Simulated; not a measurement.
Theory: DFT PBE, scalar-relativistic, plane waves, PAW. Settings: cutoff 420 eV, Γ-centred meshes spaced at most about 0.3 Å⁻¹, and about 0.25 Å⁻¹ or finer for metals (2π included), Gaussian smearing. No spin polarisation in the final relaxations.

These are static total energies at zero pressure.

Two relaxed structures of P:

A.

Space group P6_3/mmc (No. 194). a = 3.332 Å, b = 3.332 Å, c = 12.609 Å, α = 90.00°, β = 90.00°, γ = 120.00°
```csv
atom,site,symmetry,x,y,z
P,2b,-6m2,0.0000,0.0000,0.2500
P,2a,-3m.,0.0000,0.0000,0.5000
P,4f,3m.,0.3333,0.6667,0.3796
```

B.

Space group Pm-3m (No. 221). a = 2.444 Å, b = 2.444 Å, c = 2.444 Å, α = 90.00°, β = 90.00°, γ = 90.00°
```csv
atom,site,symmetry,x,y,z
P,1a,m-3m,0.0000,0.0000,0.0000
```

Question: Which form is favoured at zero pressure, and by what margin per atom?

Answer: B is lower, by 256 meV/atom. A has space group P6_3/mmc (No. 194), 15.2 Å³/atom and no gap on its mesh; B has the simple cubic type, space group Pm-3m (No. 221), 14.6 Å³/atom and no gap. Counting all near atoms (those within 1.25 times the shortest such distance or 1.15 times the sum of covalent radii; a plus sign parts nearer from farther groups; a slash parts the counts of unlike sites), A has P 6/6+2 and B has P 6. The denser one is the lower, and pressure would at first widen the difference. In A, P on a site of symmetry -6m2 is surrounded by 6 P at 2.52 Å, 2 P at 3.15 Å and 6 P at 3.33 Å; P on a site of symmetry -3m is surrounded by 6 P at 2.45 Å, 2 P at 3.15 Å and 6 P at 3.33 Å; P on a site of symmetry 3m has 6 P at 2.45–2.52 Å. In B, around P lie 6 P at 2.44 Å. Both come from invented guesses. The part of the Crystallography Open Database at hand lists P in space groups No. 2, 13, 64, 123; no cell shown has one of them.

Cells relaxed within their symmetry can be saddle points.

The preference for B probably comes from how the six neighbours are arranged, since both structures are stackings of triangular layers. In the simple cubic form every atom is octahedral, so its three p orbitals point along straight, mutually perpendicular chains and overlap well in σ fashion. In A only the 2a site keeps an octahedron-like environment; the others sit in trigonal prisms, where neighbours do not lie opposite one another and p overlap is poorer.

Even in B, the contacts of 2.44 Å are clearly longer than a normal P–P single bond, as expected when three p electrons per atom are spread over six contacts. The half-filled p bands explain the metallic character. At ambient pressure, phosphorus instead undergoes a Peierls-type distortion into three short bonds and a lone pair, which opens a gap in black phosphorus, while simple cubic phosphorus is a known high-pressure phase. The result therefore ranks two six-coordinate metallic arrangements and does not identify the ground state of the element.

Cost: of two of the runs behind this (PBE cell relaxation), the shorter took 11 s of wall time and the longer 80 s, on one thread of Arm Neoverse V1 or Arm Neoverse V2. Launch command: `dft run input.yaml --threads 1 --pin off --max-ram 2560MiB --backend cpu --events-out ev --progress --plain --runs-dir out`. The hosts were shared, and the program was a development build.
